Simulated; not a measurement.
# ScAlTe₃ in 5 trial structures

ScAlTe₃ was placed in 5 structures, borrowed from other compounds or built from prototypes, and relaxed with PBEsol and then r2SCAN+rVV10, symmetry kept. Energies are static, from a final single point; gaps are the least over its mesh and special points. Computed values alone, no measurements; non-magnetic cells, some hypothetical.

| start | ends in | volume (Å³/atom) | energy, r2SCAN+rVV10 (meV/atom) | gap, r2SCAN+rVV10 (eV) | shaken (PBEsol) |
| --- | --- | --- | --- | --- | --- |
| KVCl3 type (No. 194) | P6_3/mmc | 28.47 | 603 | metal | not tested |
| NaNbO3 type (No. 161) | R3c | 28.63 | 17 | 0.84 | not tested |
| NaNbO3 type (No. 148) | R-3 | 28.25 | 0 | 0.56 | not tested |
| KZnF3 type (No. 221) | Pm-3m | 29.21 | 836 | metal | falls 697 meV |
| BiSbTe3 type (No. 160) | R3m | 28.77 | 7 | 0.56 | undecided on its mesh |

Energies count from the lowest cell; the last column tells what a randomly displaced small cell does when relaxed without symmetry, which tests only the distortions that fit it.

The two lowest cells, from NaNbO3 type (No. 148) and BiSbTe3 type (No. 160), differ by 7 meV an atom, too little for a functional to decide. Other structures, not tried here, could lie lower.

The cells shaken are PBEsol's, whose volumes can differ from those tabled by ten per cent. The falls are PBEsol's, in meV an atom on the shaken cell's own mesh; a cell that falls isn't a minimum, and its place in the table may change once it distorts.

The cells in order of energy (the first three):
- NaNbO3 type (No. 148): R-3, 28.25 Å³ an atom. Sc is surrounded by 6 Te at 2.90–2.91 Å; Al is surrounded by 6 Te at 2.77–2.83 Å; Te is surrounded by 2 Al at 2.77–2.83 Å and 2 Sc at 2.90–2.91 Å.
- BiSbTe3 type (No. 160): R3m, 28.77 Å³ an atom. Al is surrounded by 6 Te at 2.70–3.02 Å; Sc is surrounded by 6 Te at 2.81–3.05 Å; Te is surrounded by 3 Al at 3.02 Å and 3 Sc at 3.05 Å; Te is surrounded by 3 Sc at 2.81 Å; Te is surrounded by 3 Al at 2.70 Å.
- NaNbO3 type (No. 161): R3c, 28.63 Å³ an atom. Sc is surrounded by 6 Te at 2.89 Å; Al is surrounded by 6 Te at 2.76–2.91 Å; Te is surrounded by 2 Al at 2.76–2.91 Å and 2 Sc at 2.89 Å.

The lowest symmetric cell:
```xyz
10
Lattice="3.5507 2.0500 6.4681 -3.5507 2.0500 6.4681 0.0000 -4.1000 6.4681" Properties=species:S:1:pos:R:3 pbc="T T T"
Sc    0.0000    0.0000   12.7997
Sc    0.0000    0.0000    6.6046
Al    0.0000    0.0000   16.3159
Al    0.0000    0.0000    3.0884
Te   -2.4500   -0.0718    8.1554
Te    1.1628    2.1577    8.1554
Te    1.2872   -2.0859    8.1554
Te    2.4500    0.0718   11.2489
Te   -1.1628   -2.1577   11.2489
Te   -1.2872    2.0859   11.2489
```

No spin-orbit coupling is included; it can move band edges with weight on the heavy atoms by tenths of an eV.

Wall times with 5 to 10 atoms in the input: r2SCAN+rVV10 single point (5 runs), 15 to 64 s each; PBEsol relaxation (7 runs), 6.6 s to 18 min each; r2SCAN+rVV10 relaxation (5 runs), 30 s to 4.2 min each. They ran on 2 to 4 threads of various AMD EPYC, Arm Neoverse and Intel Xeon processors. Launch command of the longest: `dft run input.yaml --threads 2 --pin off --max-ram 2211MiB --backend cpu --events-out ev --progress --plain --runs-dir out`. This isn't a like-for-like benchmark. The hosts were shared with other jobs. The program was a development build.
